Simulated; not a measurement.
**MgGe$_{4}$Ru, a cell with some sites substituted**

```xyz
12
Lattice="-0.1066 6.0940 -0.0798 6.3038 -0.1066 0.0387 3.0665 3.0598 -5.0859" Properties=species:S:1:pos:R:3 pbc="T T T"
Ru    3.0425    2.9875   -2.4749
Ru    6.2836    6.0200   -2.5849
Ge    4.0225    5.0416   -1.3690
Ge    1.0153    3.9468   -1.4829
Ge    2.1274    0.9903   -1.3853
Ge    5.2831    1.9760   -1.5120
Ge    3.9418    7.0033   -3.6443
Ge    7.1448    8.0035   -3.6428
Ge    8.2983    4.9608   -3.7458
Ge    5.1468    3.8987   -3.6097
Mg    6.0150    5.9812   -0.1206
Mg    6.0859    6.0827   -5.0758
```

Level: PBE, no spin polarisation; 420 eV; 4×4×4 (shifted by 0.5, 0.5, 0 steps) mesh; fermi-dirac occupations (width 0.1 eV); the program, fixed geometry.

- Formation energy: -0.04 eV an atom against the elements' usual phases (free molecules for gases, crystals otherwise, with no correction for O₂ or N₂), too near zero to call. Relaxing would lower it.
- At the Fermi level: It is a metal, with about 1.6 states/eV a cell as the mean within 0.25 eV of the Fermi level, mostly Ge p (46 %), Ru d (27 %) and Ge s (21 %).
- Contacts: Ru–Ge at 2.41 Å: least valence density 0.57 e/Å³ and ELF 0.46 there. Ru–Mg at 2.48 Å: least valence density 0.26 e/Å³ and ELF 0.10 there. Ge–Mg at 2.53 Å: least valence density 0.21 e/Å³ and ELF 0.15 there. These are pseudo-fields; inside the PAW spheres they differ from the all-electron ones.
- Stress: The pressure is 11.5 GPa (compression positive), so with the atoms held at these fractions the cell would first expand; the forces are large, so a full relaxation may end otherwise. The principal stresses 4.5, 13.9, 16.1 GPa differ, so its shape would change too.

Origin: a cell with some sites substituted, so it need not be a known compound. Caveats: the k mesh is coarse if the cell is a metal; atoms or cell far from equilibrium.

Time and hardware: the run behind this (12 atoms in its input) took 92 s (wall time) on 2 threads (processor not recorded). The program was a development build.
